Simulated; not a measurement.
A crystal relaxed with r2SCAN has space group P3m1 (No. 156) and a = 4.120 Å, c = 10.102 Å.

```tsv
atom	site	x	y	z
Xx	1a	0.0000	0.0000	0.9842
Xx	1c	0.6667	0.3333	0.6829
Xx	1b	0.3333	0.6667	0.3344
Xx	1c	0.6667	0.3333	0.9152
Sn	1b	0.3333	0.6667	0.5908
Sn	1a	0.0000	0.0000	0.2425
```

r2SCAN gives an indirect gap of 0.335 eV, from Γ to A; the least direct gap is 0.343 eV at Γ. Least and direct gap differ so little that the kind isn't settled. The HSE06 gap is direct at Γ: 0.64 eV. Meshes: r2SCAN 12×12×4, HSE06 6×6×2.

**Question.** Which element is Xx?
A. Si
B. Ge
C. C
D. Pb

**Answer.** A. Xx is Si: Si2Sn as one 6-atom ordering (P3m1) on the diamond lattice. Around Si lie 3 Si at 2.48 Å and 1 Sn at 2.61 Å; around Si lie 1 Si at 2.35 Å and 3 Sn at 2.55 Å; around Si lie 4 Sn at 2.55–2.59 Å; around Si lie 4 Si at 2.35–2.48 Å; around Sn lie 4 Si at 2.55–2.59 Å; around Sn lie 4 Si at 2.55–2.61 Å.

(Calculated; spin-unpolarised; the phase may be known or hypothetical.)

No spin-orbit coupling is included; it can move band edges with weight on the heavy atoms by tenths of an eV.

The meshes of the hybrids are coarse, so their gaps aren't converged to the digits shown.

Run times: 5 timed runs behind this (inputs of 6 atoms) took 3.2 to 41 s of wall time each (median 5.7 s), on 4 threads of AMD EPYC 9R45 (Zen 5). For example: r2SCAN single point, 4.6 s; r2SCAN relaxation, 5.7 s; HSE06 single point, 41 s. This isn't a like-for-like benchmark. The hosts were shared, and the program was a development build.
